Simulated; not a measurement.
Method: DFT PBE, scalar-relativistic, plane waves, PAW. Several structures of SiB3 from a search were relaxed, and the powder pattern of one of them was computed from 10° to 70° in 2θ (λ = 1.5406 Å).

Cu Kα1 powder pattern (kinematic, no thermal factors).
| 2θ (°) | relative intensity |
| --- | --- |
| 18.82 | 3 |
| 24.32 | 28 |
| 30.81 | 75 |
| 33.43 | 77 |
| 36.35 | 11 |
| 36.94 | 100 |
| 38.17 | 40 |
| 41.33 | 31 |
| 43.31 | 13 |
| 46.10 | 7 |
| 46.19 | 3 |
| 49.83 | 31 |
| 51.03 | 27 |
| 54.09 | 25 |
| 58.74 | 2 |
| 58.88 | 43 |
| 61.08 | 5 |
| 61.41 | 61 |
| 64.19 | 4 |
| 65.79 | 18 |
| 66.95 | 16 |
| 67.55 | 4 |
| 67.80 | 9 |

Task: Which structure gives it?
1. Space group Cmcm (No. 63), orthorhombic, a = 2.793 Å, b = 9.424 Å, c = 5.799 Å. Si is surrounded by 1 B at 2.06 Å and 4 B at 2.18–2.20 Å; B on a site of symmetry m2m has 4 B at 1.75 Å and 1 Si at 2.06 Å; B on a site of symmetry m has 4 B at 1.67–1.75 Å and 2 Si at 2.18–2.20 Å.
2. Space group P6_3/mmc (No. 194), hexagonal, a = 2.927 Å, c = 8.691 Å. Si is surrounded by 6 B at 2.16 Å; B on a site of symmetry 3m has 1 B at 1.64 Å, 3 B at 1.88 Å and 3 Si at 2.16 Å; B on a site of symmetry -6m2 is surrounded by 6 B at 1.88 Å.
3. Space group R-3 (No. 148), trigonal, a = 4.366 Å, c = 14.842 Å. Si is surrounded by 3 B at 2.13 Å; B has 5 B at 1.73–1.78 Å and 1 Si at 2.13 Å.

Result: 1. Its strongest line, at 2θ = 36.94°, has d = λ/(2 sin θ) = 2.431 Å and is the (1 1 1) reflection of the conventional Cmcm cell with a = 2.793 Å, b = 9.424 Å, c = 5.799 Å. The others have their strongest lines at 33.8° (R-3); 41.2° (P6_3/mmc). In energy it is level with the lowest of those shown within the noise.

These are computed cells and needn't be stable.

Timing: 3 of the runs behind this (PBE cell relaxation; inputs of 8 atoms) took 10 to 64 s of wall time each, on one thread of AMD EPYC 9R45 (Zen 5). Launch command: `dft run input.yaml --threads 1 --pin off --max-ram 2560MiB --backend cpu --events-out ev --progress --plain --runs-dir out`. The hosts were shared, and the program was a development build.
